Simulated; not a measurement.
Level of theory: DFT PBE, scalar-relativistic, plane waves, PAW. All cells share a 420 eV cutoff and Γ-centred k meshes spaced about 0.3 Å⁻¹ or finer (0.25 for metals, 2π included). No spin polarisation.

Relaxed structures of Lu₃AlN₄, with energies over the first row. Coordination counts N atoms around Al and Lu (those within 1.25 times the shortest such distance or 1.15 times the sum of covalent radii; a plus sign parts nearer from farther groups; the shortest distance is added where it is long for a bond).

```
#    form                           sites  V (Å³/atom)           coordination  ΔE (meV/atom)
1    R-3m      Lu 3b, 6c; Al 3a; N 6c, 6c         12.3             Lu 6, Al 6              0
2    Pmm2  Lu 1b, 2h; Al 1a; N 1a, 1b, 2h         12.6           Lu 6, Al 1+4             36
3  P4/mmm  Lu 2h, 1b; Al 1a; N 2g, 1c, 1d         12.6           Lu 6, Al 2+4             53
4   Pm-3m          Lu 3d; Al 1b; N 1a, 3c         12.6  Lu 6, Al 6 from 2.3 Å            101
```

A further structure, relaxed alike:

```yaml
crystal:
  lattice:
    - [-2.34228, 2.34228, 4.56410]
    - [2.34228, -2.34228, 4.56410]
    - [2.34228, 2.34228, -4.56410]
  atoms:
    - { symbol: Lu, position: [0.50000, 0.50000, 0.00000] }
    - { symbol: Lu, position: [0.25000, 0.75000, 0.50000] }
    - { symbol: Lu, position: [0.75000, 0.25000, 0.50000] }
    - { symbol: Al, position: [0.00000, 0.00000, 0.00000] }
    - { symbol: N, position: [0.00000, 0.50000, 0.50000] }
    - { symbol: N, position: [0.76682, 0.76682, 0.00000] }
    - { symbol: N, position: [0.50000, 0.00000, 0.50000] }
    - { symbol: N, position: [0.23318, 0.23318, 0.00000] }
```

Question: Where does it fall in the ranking, and at what energy?

Answer: It falls between rows 3 and 4, 71 meV/atom above row 1, with space group I4/mmm (No. 139) and 12.5 Å³/atom. Counting N atoms around Al and Lu, this cell has Lu 6, Al 2+4 and row 1 has Lu 6, Al 6. Around Lu on a site of symmetry 4/mmm lie 6 N at 2.34–2.44 Å, 8 Lu at 3.27 Å and 4 Al at 3.31 Å; Lu on a site of symmetry -4m2 has 6 N at 2.28–2.35 Å, 4 Al at 3.27 Å and 8 Lu at 3.27–3.31 Å; Al has 2 N at 2.13 Å, 4 N at 2.34 Å and 12 Lu at 3.27–3.31 Å; N on a site of symmetry mmm is surrounded by 4 Lu at 2.28–2.34 Å and 2 Al at 2.34 Å; 1 more site not described.

With atoms moved at random, row 2 came back. Row 1, row 3, row 4 and the further cell had no clear such test and can be saddle points.

Cost: 5 of the runs behind this (PBE cell relaxation; inputs of 8 atoms) took 48 s to 7.6 min of wall time each (median 3.8 min), on one thread of AMD EPYC 7R43 (Zen 3). Launch command: `dft run input.yaml --threads 1 --pin off --max-ram 2560MiB --backend cpu --events-out ev --progress --plain --runs-dir out`. The hosts were shared with other jobs. The program was a development build.
